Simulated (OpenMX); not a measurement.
# HfGe (Pm-3m) in OpenMX: relaxation of cell and atoms with PBE

Aim: the relaxation of cell and atoms of HfGe with PBE.

All numbers are computed with OpenMX 3.8.5; they aren't measurements. Logs are shortened: lines on timing, memory, paths and dates and some standing lists are left out, and cuts for length are marked.

**1. The cell of the first run**

It takes space group Pm-3m (No. 221, cubic). Conventional cell: a = 3.501 Å, b = 3.501 Å, c = 3.501 Å, α = 90.00°, β = 90.00°, γ = 90.00°. Hf (site symmetry m-3m) has 8 Ge at 3.03 Å as nearest neighbours. Around Ge (site symmetry m-3m) lie 8 Hf at 3.03 Å.

The cell was built by a generator and needn't be a form met in nature.

**2. Relaxation of cell and atoms, PBE (as made, not relaxed: species swapped into the ErZn type (Pm-3m, No. 221))**

Contents of HfGe.dat:

```
System.CurrrentDirectory             ./
System.Name                          HfGe
DATA.PATH                            ./DFT_DATA13
level.of.stdout                      1
level.of.fileout                     0
Species.Number                       2
<Definition.of.Atomic.Species
  Hf  Hf7.0-s3p2d2           Hf_PBE13
  Ge  Ge7.0-s2p2d1           Ge_PBE13
Definition.of.Atomic.Species>

Atoms.Number                         2
Atoms.SpeciesAndCoordinates.Unit     FRAC
<Atoms.SpeciesAndCoordinates
    1  Hf    0.0000000000    0.0000000000    0.0000000000   6.000  6.000
    2  Ge    0.5000000000    0.5000000000    0.5000000000   2.000  2.000
Atoms.SpeciesAndCoordinates>

Atoms.UnitVectors.Unit               Ang
<Atoms.UnitVectors
     3.5008378700    0.0000000000    0.0000000000
     0.0000000000    3.5008378700    0.0000000000
     0.0000000000    0.0000000000    3.5008378700
Atoms.UnitVectors>

scf.XcType                           GGA-PBE
scf.SpinPolarization                 off
scf.ElectronicTemperature            580.226
scf.energycutoff                     400.0
scf.maxIter                          100
scf.EigenvalueSolver                 band
scf.Kgrid                            5 5 5
scf.Mixing.Type                      rmm-diisk
scf.Init.Mixing.Weight               0.05
scf.Min.Mixing.Weight                0.001
scf.Max.Mixing.Weight                0.3
scf.Mixing.History                   25
scf.Mixing.StartPulay                8
scf.criterion                        1.0e-8
MD.Type                              RFC5
MD.maxIter                           30
MD.Opt.criterion                     3.0e-4
MD.Opt.DIIS.History                  5
MD.Opt.StartDIIS                     7
MD.Opt.EveryDIIS                     200
```

Potentials or basis: OpenMX 2013 PBE set, Hf7.0-s3p2d2, Ge7.0-s2p2d1, grid cutoff 400 Ry.

On the command line:

```console
> openmx HfGe.dat -nt 1 > HfGe.std
```

HfGe.out:

```text
Required cutoff energy (Ryd) for 3D-grids = 429.1882
      Used cutoff energy (Ryd) for 3D-grids = 429.1880, 429.1884, 429.1883
  Num. of grids of a-, b-, and c-axes = 42, 42, 42

  Num.Grid1.    42
  Num.Grid2.    42
  Num.Grid3.    42

  Cell_Volume =    258.360322111806 (Bohr^3)
  GridVol     =      0.003487208753 (Bohr^3)
  Cell vectors (bohr) of the grid cell (gtv)
    gtv_a =  0.151644303511, -0.000000005214,  0.000000038896
    gtv_b = -0.000000005214,  0.151644236201,  0.000000002475
    gtv_c =  0.000000038896,  0.000000002475,  0.151644246460
    |gtv_a| =  0.151644303511
    |gtv_b| =  0.151644236201
    |gtv_c| =  0.151644246460

***********************************************************

***********************************************************
                  SCF history at MD= 1
***********************************************************
[... 24 lines left out ...]
  UH0.        -479.719775920509
  UH1.           0.006818766295
  Una.         -19.526756736012
  Unl.          -0.974064411295
  Uxc0.         -7.103134823005
  Uxc1.         -7.103134823005
  Ucore.       439.325707293069
  Uhub.          0.000000000000
  Ucs.           0.000000000000
  Uzs.           0.000000000000
  Uzo.           0.000000000000
  Uef.           0.000000000000
  UvdW           0.000000000000
  Utot.        -58.930443632784

  Note:
[... 19 lines left out ...]
  (see also PRB 72, 045121(2005) for the energy contributions)

  Chemical potential (Hartree)      -0.168755802124

***********************************************************
                  SCF history at MD= 2
***********************************************************
[... 299 lines left out ...]
  Chemical potential (Hartree)      -0.179454544422

***********************************************************
                  SCF history at MD=10
***********************************************************

   SCF=   1  NormRD=  1.000000000000  Uele= -15.386980213339
   SCF=   2  NormRD=  0.001119894482  Uele= -15.386134813376
   SCF=   3  NormRD=  0.000640053081  Uele= -15.385904917245
   SCF=   4  NormRD=  0.000244749595  Uele= -15.385867199335
   SCF=   5  NormRD=  0.000003349178  Uele= -15.385778242559
   SCF=   6  NormRD=  0.000000365133  Uele= -15.385777488881
   SCF=   7  NormRD=  0.000000065062  Uele= -15.385777679662
   SCF=   8  NormRD=  0.000000009848  Uele= -15.385777678668

[... 158 lines left out ...]
      1   Hf      5.854914798  5.854914798  11.709829597   0.000000000
      2   Ge      2.145085202  2.145085202   4.290170403   0.000000000

 Sum of MulP: up   =     8.00000 down          =     8.00000
              total=    16.00000 ideal(neutral)=    16.00000

  Decomposed Mulliken populations

    1   Hf          Up spin      Down spin     Sum           Diff
            multiple
  s           0    0.999980433  0.999980433   1.999960866   0.000000000
   sum over m      0.999980433  0.999980433   1.999960866   0.000000000
  s           1    0.322022764  0.322022764   0.644045529   0.000000000
   sum over m      0.322022764  0.322022764   0.644045529   0.000000000
  s           2    0.001322163  0.001322163   0.002644327   0.000000000
   sum over m      0.001322163  0.001322163   0.002644327   0.000000000
   sum over m+mul  1.323325361  1.323325361   2.646650722   0.000000000
  px          0    0.996530741  0.996530741   1.993061483   0.000000000
  py          0    0.996530694  0.996530694   1.993061388   0.000000000
  pz          0    0.996530663  0.996530663   1.993061327   0.000000000
   sum over m      2.989592099  2.989592099   5.979184198   0.000000000
  px          1    0.107232105  0.107232105   0.214464211   0.000000000
  py          1    0.107232511  0.107232511   0.214465023   0.000000000
  pz          1    0.107232493  0.107232493   0.214464985   0.000000000
   sum over m      0.321697109  0.321697109   0.643394219   0.000000000
   sum over m+mul  3.311289209  3.311289209   6.622578417   0.000000000
  d3z^2-r^2   0    0.297240226  0.297240226   0.594480452   0.000000000
  dx^2-y^2    0    0.297240071  0.297240071   0.594480143   0.000000000
  dxy         0    0.228561413  0.228561413   0.457122827   0.000000000
  dxz         0    0.228561070  0.228561070   0.457122140   0.000000000
  dyz         0    0.228561823  0.228561823   0.457123645   0.000000000
   sum over m      1.280164603  1.280164603   2.560329207   0.000000000
  d3z^2-r^2   1   -0.007502629 -0.007502629  -0.015005257   0.000000000
  dx^2-y^2    1   -0.007502641 -0.007502641  -0.015005282   0.000000000
  dxy         1   -0.014952993 -0.014952993  -0.029905986   0.000000000
  dxz         1   -0.014953000 -0.014953000  -0.029905999   0.000000000
  dyz         1   -0.014953112 -0.014953112  -0.029906224   0.000000000
   sum over m     -0.059864374 -0.059864374  -0.119728749   0.000000000
   sum over m+mul  1.220300229  1.220300229   2.440600458   0.000000000

    2   Ge          Up spin      Down spin     Sum           Diff
            multiple
  s           0    0.785863437  0.785863437   1.571726873   0.000000000
   sum over m      0.785863437  0.785863437   1.571726873   0.000000000
  s           1    0.041578758  0.041578758   0.083157517   0.000000000
   sum over m      0.041578758  0.041578758   0.083157517   0.000000000
   sum over m+mul  0.827442195  0.827442195   1.654884390   0.000000000
  px          0    0.348215162  0.348215162   0.696430324   0.000000000
  py          0    0.348215828  0.348215828   0.696431655   0.000000000
  pz          0    0.348215693  0.348215693   0.696431385   0.000000000
   sum over m      1.044646682  1.044646682   2.089293365   0.000000000
  px          1    0.005518542  0.005518542   0.011037085   0.000000000
  py          1    0.005518084  0.005518084   0.011036169   0.000000000
  pz          1    0.005518287  0.005518287   0.011036573   0.000000000
   sum over m      0.016554914  0.016554914   0.033109827   0.000000000
   sum over m+mul  1.061201596  1.061201596   2.122403192   0.000000000
  d3z^2-r^2   0    0.086413258  0.086413258   0.172826516   0.000000000
  dx^2-y^2    0    0.086413215  0.086413215   0.172826431   0.000000000
  dxy         0    0.027871605  0.027871605   0.055743211   0.000000000
  dxz         0    0.027871596  0.027871596   0.055743192   0.000000000
  dyz         0    0.027871736  0.027871736   0.055743472   0.000000000
   sum over m      0.256441411  0.256441411   0.512882821   0.000000000
   sum over m+mul  0.256441411  0.256441411   0.512882821   0.000000000

***********************************************************
    Cell vectors (Ang.) and derivatives of total energy
             with respect to them (Hartree/Bohr)
***********************************************************

 a1 =   3.37036   -0.00000    0.00000   dE/da1 =  -0.00011    0.00000   -0.00000
 a2 =  -0.00000    3.37036    0.00000   dE/da2 =   0.00000   -0.00011   -0.00000
 a3 =   0.00000    0.00000    3.37036   dE/da3 =  -0.00000   -0.00000   -0.00011

***********************************************************
       xyz-coordinates (Ang) and forces (Hartree/Bohr)
***********************************************************

<coordinates.forces
  2
    1    Hf     0.00000   0.00000  -0.00000  -0.000000015779 -0.000000007481  0.000000013895
    2    Ge     1.68518   1.68518   1.68518   0.000000000649  0.000000001526 -0.000000001640
coordinates.forces>

***********************************************************
       Fractional coordinates of the final structure
***********************************************************

     1     Hf     0.00000003672053   0.00000000914155   0.99999996759153
     2     Ge     0.50000002993534   0.50000001145672   0.49999997457404
```

HfGe.std:

```text
*******************************************************
 Welcome to OpenMX   Ver. 3.8.5
 Copyright (C), 2002-2014, T. Ozaki
 OpenMX comes with ABSOLUTELY NO WARRANTY.
 This is free software, and you are welcome to
 redistribute it under the constitution of the GNU-GPL.
[... 901 lines left out ...]

<RF>  |Maximum force| (Hartree/Bohr) = 0.000114684832
<RF>  Criterion       (Hartree/Bohr) = 0.000300000000

 Cell vectors and derivatives of total energy with respect to them
 a1(Ang.) =   3.37036   -0.00000    0.00000   dE/da1(a.u.) =  -0.00011    0.00000   -0.00000
 a2(Ang.) =  -0.00000    3.37036    0.00000   dE/da2(a.u.) =   0.00000   -0.00011   -0.00000
 a3(Ang.) =   0.00000    0.00000    3.37036   dE/da3(a.u.) =  -0.00000   -0.00000   -0.00011

outputting data on grids to files...

The calculation was normally finished.
```

Wall time 5.5 min (1 thread of Arm Neoverse V2, shared host); peak memory 0.82 GiB.

Results:

| Quantity | Value |
| --- | --- |
| Free energy | -1603.7680 eV |
| Relaxed volume | 19.14 Å³/atom |
| Relaxed cell | a = 3.370 Å, b = 3.370 Å, c = 3.370 Å, α = 90.00°, β = 90.00°, γ = 90.00° |
| Space group after relaxing (to 0.05 Å) | Pm-3m (No. 221) |
| Energy gained by relaxing | 85.3 meV/atom |
| Ionic steps | 11 |
| Pressure after relaxing | 0.1 GPa |
| Band gap on the k mesh | none (metal or under the smearing width) |
| Mulliken charges | Hf +0.29; Ge -0.29 e |

The path:
```tsv
step	energy change (eV)	largest force (eV/Å)	pressure (GPa)	volume (Å³)
1	0.0000	0.0000	-10.61	42.91
2	-0.0251	0.0000	-9.92	42.52
3	-0.0466	0.0000	-9.26	42.16
4	-0.0654	0.0000	-8.64	41.83
5	-0.0815	0.0000	-8.05	41.53
6	-0.1141	0.0000	-6.57	40.83
7	-0.1354	0.0000	-5.32	40.27
8	-0.1477	0.0000	-4.36	39.88
9	-0.1705	0.0000	0.38	38.19
10	-0.1701	0.0000	0.79	38.06
11	-0.1706	0.0000	0.08	38.29
```

Final structure:
```yaml
crystal:
  lattice:
    - [3.37036, 0.00000, 0.00000]
    - [0.00000, 3.37036, 0.00000]
    - [0.00000, 0.00000, 3.37036]
  atoms:
    - { symbol: Hf, position: [0.00000, 0.00000, 0.00000] }
    - { symbol: Ge, position: [0.50000, 0.50000, 0.50000] }
```

Caveat: Mulliken charges move with the basis; volumes in these bases differ from converged ones by about 1 %, for some elements by several; the energies along the path lack the entropy term of the smearing; the basis of atomic orbitals isn't converged, which shifts pressures, moduli and gaps. The run has no spin-orbit coupling, so splittings on Hf are missing.
